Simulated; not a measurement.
The calculation used DFT PBE, scalar-relativistic, plane waves, PAW. Settings: cutoff 420 eV, Γ-centred meshes spaced at most about 0.3 Å⁻¹, and about 0.25 Å⁻¹ or finer for metals (2π included), Gaussian smearing. No spin polarisation.

These are static total energies at zero pressure.

Two forms of SnBi5O2 were relaxed alike.

A.

```cif
data_structure
_symmetry_space_group_name_H-M 'P4mm'
_symmetry_Int_Tables_number 99
_cell_length_a 3.9512
_cell_length_b 3.9512
_cell_length_c 12.8621
_cell_angle_alpha 90.000
_cell_angle_beta 90.000
_cell_angle_gamma 90.000
_cell_volume 200.80
loop_
_atom_site_label
_atom_site_type_symbol
_atom_site_symmetry_multiplicity
_atom_site_Wyckoff_symbol
_atom_site_fract_x
_atom_site_fract_y
_atom_site_fract_z
_atom_site_occupancy
Sn1 Sn 1 a 0.00000 0.00000 0.41411 1
Bi1 Bi 1 a 0.00000 0.00000 0.10431 1
Bi2 Bi 1 b 0.50000 0.50000 0.90394 1
Bi3 Bi 1 a 0.00000 0.00000 0.72598 1
Bi4 Bi 1 b 0.50000 0.50000 0.58461 1
Bi5 Bi 1 b 0.50000 0.50000 0.28032 1
O1 O 2 c 0.00000 0.50000 0.00336 1
```

B.

```cif
data_structure
_symmetry_space_group_name_H-M 'C2/m'
_symmetry_Int_Tables_number 12
_cell_length_a 5.8430
_cell_length_b 3.3735
_cell_length_c 21.6900
_cell_angle_alpha 90.000
_cell_angle_beta 95.427
_cell_angle_gamma 90.000
_cell_volume 425.62
loop_
_atom_site_label
_atom_site_type_symbol
_atom_site_symmetry_multiplicity
_atom_site_Wyckoff_symbol
_atom_site_fract_x
_atom_site_fract_y
_atom_site_fract_z
_atom_site_occupancy
Sn1 Sn 2 d 0.50000 0.00000 0.50000 1
Bi1 Bi 4 i 0.60452 0.50000 0.30263 1
Bi2 Bi 4 i 0.55331 0.50000 0.15651 1
Bi3 Bi 2 a 0.00000 0.00000 0.00000 1
O1 O 4 i 0.65077 0.50000 0.45470 1
```

Question: Which is lower in energy, and by how much?

Answer: B is lower, by 103 meV/atom. A has space group P4mm (No. 99), 25.1 Å³/atom and no gap on its mesh; B has space group C2/m (No. 12), 26.6 Å³/atom and no gap. Counting Bi or Sn atoms around O (for each partner element, those within 1.25 times its shortest distance or 1.15 times the sum of covalent radii, where it is the nearest in units of that sum or under 1.3), A has O 4 and B has O 3. Origin: A, invented; B, invented, then shaken at random and relaxed again.

These runs have no spin–orbit coupling, which can matter for Bi. In P4mm, C2/m an odd number of electrons in the primitive cell allows no gap without spin; a larger cell or a magnetic state could open one. Cells relaxed within their symmetry can be saddle points.
